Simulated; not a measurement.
**BeTe: the band gap up the ladder of functionals**

One table from this session's results is given with a row withheld; the runs are named, their logs left out.

Code: an electronic-structure code. PAW datasets, plane waves. These are computed values for a spin-unpolarised cell that may be hypothetical; none is a measurement.

## Starting point

The cell was relaxed beforehand with r2SCAN.

The sheet's in-plane cell has a = 4.023 Å, b = 4.023 Å (γ = 120.0°), and its outermost atoms lie 0.00 Å apart along the normal. Near Be stand 3 Te at 2.32 Å; near Te stand 3 Be at 2.32 Å.

As a file:

```cif
data_structure
_symmetry_space_group_name_H-M 'P 1'
_symmetry_Int_Tables_number 1
_cell_length_a 4.0229
_cell_length_b 4.0229
_cell_length_c 24.6000
_cell_angle_alpha 90.000
_cell_angle_beta 90.000
_cell_angle_gamma 120.000
_cell_volume 344.79
loop_
_atom_site_label
_atom_site_type_symbol
_atom_site_fract_x
_atom_site_fract_y
_atom_site_fract_z
_atom_site_occupancy
Be1 Be 0.33333 0.66667 0.33329 1
Te1 Te 0.66667 0.33333 0.33338 1
```
Periodic in the plane only; c spans the vacuum.

The first run:

Input file input.yaml:

```yaml
crystal:
  lattice:
    - [4.0229303849, 0.0, 0.0]
    - [-2.0114651925, 3.483959911, 0.0]
    - [0.0, 0.0, 24.6]
  atoms:
    - { symbol: Be, position: [0.3333333333, 0.6666666667, 0.333285609] }
    - { symbol: Te, position: [0.6666666667, 0.3333333333, 0.3333810577] }
  periodic: [true, true, false]
kpoints:
  mp_grid: { grid: [12, 12, 1] }
  band_path:
    path:
      - [0, 0, 0]
      - [0.5, 0, 0]
      - [0.3333333333333, 0.3333333333333, 0]
      - [0, 0, 0]
    npoints: 10
hamiltonian:
  xc: pbe
scf:
  occupations: { method: fermi_dirac, width: 0.02 }
  n_extra_bands: 4
output:
  forces: true
  stress: true
  eigenvalues: true
  write_density: true
  write_potential: true
  elf: true
  volumetric_format: npy
```

The run is started by

```
$ dft run input.yaml --threads 2 --pin off --max-ram 20275MiB --backend cpu --events-out ev --progress --plain --runs-dir out
```

Steps of the session up to this table: Band structure with PBE; Single point with r2SCAN; HSE06; PBE+SOC; PBE0 at the same geometry; LDA at the same geometry; HSE06+SOC; Single point with r2SCANh; Single point with LC-ωPBE.

One table of the session follows, with a row left open; its other results are not shown here.

| level | gap (eV) |
| --- | --- |
| PBE | ? |
| r2SCAN | 3.59 |
| HSE06 | 3.93 |
| PBE+SOC | 3.04 |
| PBE0 | 4.64 |
| LDA | 2.99 |
| HSE06+SOC | 3.92 |
| r2SCANh | 4.14 |
| LC-ωPBE | 8.77 |

Estimate the missing values for PBE.

As computed: gap (eV): 3.05. In the column «gap (eV)» it lies between PBE+SOC (3.04) and r2SCAN (3.59).

Meshes: PBE 12×12×1, r2SCAN 12×12×1, HSE06 6×6×1, PBE+SOC 12×12×1, PBE0 6×6×1, LDA 12×12×1, HSE06+SOC 6×6×1, r2SCANh 6×6×1, LC-ωPBE 6×6×1.

Against HSE06, PBE is short by 0.88 eV, at 78 % of it, and r2SCAN 91 %. PBE0 lies 0.71 eV above HSE06, which differs from it by screening the long-range exchange.

Limits of these values: Warnings in the runs' records: stress exchange threshold loose, stress scf threshold loose, xc potential rough in thin density.

Run times: 9 timed runs behind this (inputs of 2 atoms) took 4 to 62 s of wall time each (median 37 s), on 2 threads of AMD EPYC 7R13 (Zen 3), plus one NVIDIA H100 GPU for 6 of the runs. Of these: LDA single point, 4 s on 2 threads; PBE band structure, 6 s on 2 threads; r2SCAN single point, 12 s on 2 threads; PBE0 single point, 41 s on one NVIDIA H100 GPU, with 2 threads; LC-wPBE single point, 42 s on one NVIDIA H100 GPU, with 2 threads; r2SCANh single point, 56 s on one NVIDIA H100 GPU, with 2 threads. Each time covers all that its run computed. The hosts were shared with other jobs. The program was a development build.
